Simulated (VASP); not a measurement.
Set up this calculation in VASP 6.6.1, as the native input.

```yaml
Task: single point
Functional: LDA
Potentials_or_basis: VASP PAW LDA potentials, release 64 (Ag)
Cutoff: 520 eV
k_mesh: 19 × 19 × 3
Occupations: methfessel-paxton, width 0.1 eV
Spin: no spin polarisation
Dipole_correction: no
Further_INCAR_settings: ALGO = Normal; EDIFF = 1e-06
```

The structure of Ag (an interface model) lies in POSCAR:

```
Ag                                      
1.0
    2.8309868200      0.0000000000      0.0000000000
   -1.4154934600      2.4517065400      0.0000000000
    0.0000000000      0.0000000000     27.7690405910
  Ag            
    12
Direct
     0.0000000000000000    1.0000000000000000    0.0000000000000000
     0.3333330000000032    0.6666669999999968    0.0833932140282360
     0.6666669999999968    0.3333330000000032    0.1666698592807453
     1.0000000000000000    1.0000000000000000    0.2500000100000008
     0.3333330000000032    0.6666669999999968    0.3333301607192493
     0.6666669999999968    0.3333330000000032    0.4166068059717656
     1.0000000000000000    1.0000000000000000    0.5000000499999970
     0.6666669999999968    0.3333330000000032    0.5833932640282331
     0.3333330000000032    0.6666669999999968    0.6666699192807503
     1.0000000000000000    1.0000000000000000    0.7500000599999979
     0.6666669999999968    0.3333330000000032    0.8333302107192534
     0.3333330000000032    0.6666669999999968    0.9166068559717697
```

The cell was built by a generator and needn't be a form met in nature.

One way to write it, as run:

INCAR

```
PREC     = Accurate       # precision mode
ENCUT    = 520            # plane-wave cutoff, eV
EDIFF    = 1E-6           # SCF threshold, eV
ISMEAR   = 1              # smearing method
SIGMA    = 0.1            # smearing width, eV
LREAL    = False          # projectors in reciprocal space
LASPH    = True           # aspherical terms in the spheres
NELM     = 80             # most SCF steps
ALGO     = Normal         # electronic algorithm
ISIF     = 2              # what is computed and relaxed
LWAVE    = False          # write WAVECAR
LCHARG   = True           # write CHGCAR
LVHAR    = True         
KPAR     = 4
```

KPOINTS

```
Automatic mesh
0
Gamma
  19 19 3
```

Potentials or basis: VASP PAW LDA potentials, release 64 (Ag).

Launch:

```sh
$ cat potpaw_LDA.64/Ag/POTCAR > POTCAR
$ mpirun -np 4 vasp_std > vasp.out
```

It gave:

- Pressure: -0.3 GPa
- Largest force: 0.009 eV/Å
- Band gap on the k mesh: none (metal or under the smearing width)

It took 2.8 min on 4 MPI ranks on Intel(R) Xeon(R) 6975P-C (Granite Rapids), with other jobs on the host, peak memory 0.8 GiB a rank.
